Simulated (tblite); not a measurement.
## ZnCdTe2: one setting at a time in tblite

Simulated with tblite 0.8.0. This is a test of settings. The cell was built from a prototype and was relaxed with r2SCAN in plane waves (unnamed code). It may be hypothetical. All runs are without spin polarisation.

It is trigonal, R3m (No. 160); conventional cell a = 4.471 Å, c = 22.070 Å, 31.84 Å³ an atom. Zn has 4 Te at 2.64–2.70 Å; Cd has 4 Te at 2.80–2.83 Å; Te has 3 Zn at 2.70 Å and 1 Cd at 2.83 Å; Te has 1 Zn at 2.64 Å and 3 Cd at 2.80 Å.

The base run uses GFN2-xTB on a cluster of 108 atoms.

```python
import json
from ase import Atoms
from ase.build import make_supercell
from ase.units import Bohr, GPa, Hartree
from tblite.interface import Calculator

atoms = Atoms(['Zn', 'Cd', 'Te', 'Te'],
              cell=[[2.23565279, 1.29075474, 7.3567497], [-2.23565279, 1.29075474, 7.3567497], [0.0, -2.58150949, 7.3567497]],
              scaled_positions=[[1.000483252, 0.000483252, 0.000483252], [0.498441094, 0.498441094, 0.498441094], [0.370425155, 0.370425155, 0.370425155], [0.880650499, 0.880650499, 0.880650499]],
              pbc=True)
cluster = make_supercell(atoms, [[0, 3, -3], [3, -3, 0], [-1, -1, -1]])
calc = Calculator('GFN2-xTB', cluster.numbers, cluster.positions / Bohr, lattice=cluster.cell[:] / Bohr, periodic=cluster.pbc)
calc.set('temperature', 0.02 / Hartree)
calc.set('max-iter', 150)
res = calc.singlepoint()
levels = res.get('orbital-energies') * Hartree
nv = round(res.get('orbital-occupations').sum() / 2)
cells = len(cluster) // len(atoms)
out = {'energy_per_cell': res.get('energy') * Hartree / cells, 'homo': levels[nv - 1], 'lumo': levels[nv],
       'stress': (-res.get('virial') * Hartree / cluster.get_volume() / GPa).tolist(), 'charges': res.get('charges')[:len(atoms)].tolist(), 'electrons': 2 * nv / cells}
json.dump(out, open('results.json', 'w'))
for key, value in out.items():
    print(key, value)
```

Command: `python run.py`. It took 9.8 s on 1 thread of Arm Neoverse V1 (shared host), peak memory 0.16 GiB.

It converged with a gap of 2.18 eV and a pressure of 3.23 GPa (positive in compression). xTB was fitted to molecules, so gaps, charges and pressures of solids can be far off.

Each further run moved one setting: accuracy (scale of the thresholds); temperature (electronic temperature in eV); mixer-damping (damping of the charge mixer); max-iter (limit on cycles); cluster (size of the cluster in conventional cells). Changes are from the base run, which isn't itself converged in every setting; energies of another Hamiltonian, functional, basis or charge aren't compared, and those at a high electronic temperature are mostly its entropy term.

```
                          setting   how it ended  gap change (eV)  energy change (meV/atom)  pressure change (GPa)  time (s)
                  accuracy = 10.0      converged             0.00                       0.0                   0.00       8.2
                temperature = 0.3      converged             0.02                      -1.1                   0.11        10
              mixer-damping = 0.1      converged             0.00                       0.0                   0.00        10
   max-iter = 2 (poor on purpose)  not converged                –                         –                      –       6.4
cluster = 1x1x1 (poor on purpose)  not converged                –                         –                      –       1.6
```

accuracy = 10.0 changes nothing that matters here. mixer-damping = 0.1 changes nothing that matters here. With max-iter = 2 the cycle ended unconverged. With cluster = 1x1x1 the cycle ended unconverged.

The end of the log, shortened, for max-iter = 2:

```
------------------------------------------------------------
  cycle        total energy    energy error   density error
------------------------------------------------------------
      1     -182.6325572570  -1.8312757E+02   6.6574631E-01
      2     -159.0225034764   2.3610054E+01   6.9727929E-01
------------------------------------------------------------
 total:                                   5.686 sec
tblite.exceptions.TBLiteRuntimeError: SCF not converged in 2 cycles
```

No spin-orbit coupling is included; it can move band edges with weight on the heavy atoms by tenths of an eV.
